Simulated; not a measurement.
**CsBr: the band gap up the ladder of functionals**

One table from this session's results is given with a row withheld; the runs are named, their logs left out.

Program: an electronic-structure code. PAW datasets, plane waves. Spin-unpolarised throughout; all numbers are computed.

## The system as given

The cell was relaxed beforehand with r2SCAN.

It is cubic, Pm-3m (No. 221); conventional cell a = 4.319 Å, 40.29 Å³ an atom. Near Cs stand 8 Br at 3.74 Å; near Br stand 8 Cs at 3.74 Å.

As a file:

```
Cs Br
1.0
     4.31938    0.00000    0.00000
     0.00000    4.31938    0.00000
     0.00000    0.00000    4.31938
Cs Br
1 1
Direct
  0.00000 0.00000 0.00000
  0.50000 0.50000 0.50000
```

The first run:

input.yaml reads:

```yaml
crystal:
  lattice:
    - [4.3193780653, 0.0, 0.0]
    - [0.0, 4.3193780653, 0.0]
    - [0.0, 0.0, 4.3193780653]
  atoms:
    - { symbol: Cs, position: [0.0, 0.0, 0.0] }
    - { symbol: Br, position: [0.5, 0.5, 0.5] }
kpoints:
  mp_grid: { grid: [6, 6, 6] }
  band_path:
    path:
      - [[0.0, 0.0, 0.0], [2.065187523602e-50, 0.5, 2.229406543343e-35], [0.5, 0.5, 2.600974300567e-34], [0.0, 0.0, 0.0], [0.5, 0.5, 0.5], [2.065187523602e-50, 0.5, 2.229406543343e-35]]
      - [[0.5, 0.5, 0.5], [0.5, 0.5, 2.600974300567e-34]]
    npoints: 10
hamiltonian:
  xc: pbe
scf:
  occupations: { method: fermi_dirac, width: 0.02 }
  n_extra_bands: 4
output:
  forces: true
  stress: true
  eigenvalues: true
```

On the command line:

```sh
$ dft run input.yaml --threads 2 --pin off --max-ram 2211MiB --backend cpu --events-out ev --progress --plain --runs-dir out
```

Steps of the session up to this table: PBE band path; r2SCAN; Single point with HSE06; Single point with PBE+SOC; Quasiparticle levels, G0W0@PBE; PBE0 at the same geometry.

One table of the session follows, with a row left open; its other results are not shown here.

| level | gap (eV) |
| --- | --- |
| PBE | 4.44 |
| r2SCAN | 5.20 |
| HSE06 | 5.61 |
| PBE+SOC | 4.27 |
| G0W0@PBE (240 empty bands) | ? |
| PBE0 | 6.31 |

Estimate the missing values for G0W0@PBE (240 empty bands).

As computed: gap (eV): 6.66. In the column «gap (eV)» it is the highest.

Meshes: PBE 6×6×6, r2SCAN 6×6×6, HSE06 4×4×4, PBE+SOC 6×6×6, PBE0 4×4×4

PBE+SOC gives the least gap, 4.27 eV, and G0W0@PBE (240 empty bands) the largest, 6.66 eV. PBE reaches 67 % of the G0W0@PBE value, and r2SCAN 78 %. PBE0 lies 0.70 eV above HSE06, which differs from it by screening the long-range exchange. The levels disagree on whether the gap is direct. G0W0 here is at a finite number of bands, screening cutoff and k mesh, not at the basis limit.

Caveats from the session: Warnings in the runs' records: stress exchange threshold loose, stress scf threshold loose.

Cost: 6 timed runs behind this (inputs of 2 atoms) took 1.4 to 36 s of wall time each (median 18 s), on 2 threads of Arm Neoverse V1. Among them: PBE band structure, 1.4 s; r2SCAN single point, 2.5 s; PBE0 single point, 31 s; HSE06 single point, 31 s. Each time covers all that its run computed. The hosts were shared with other jobs. The program was a development build.
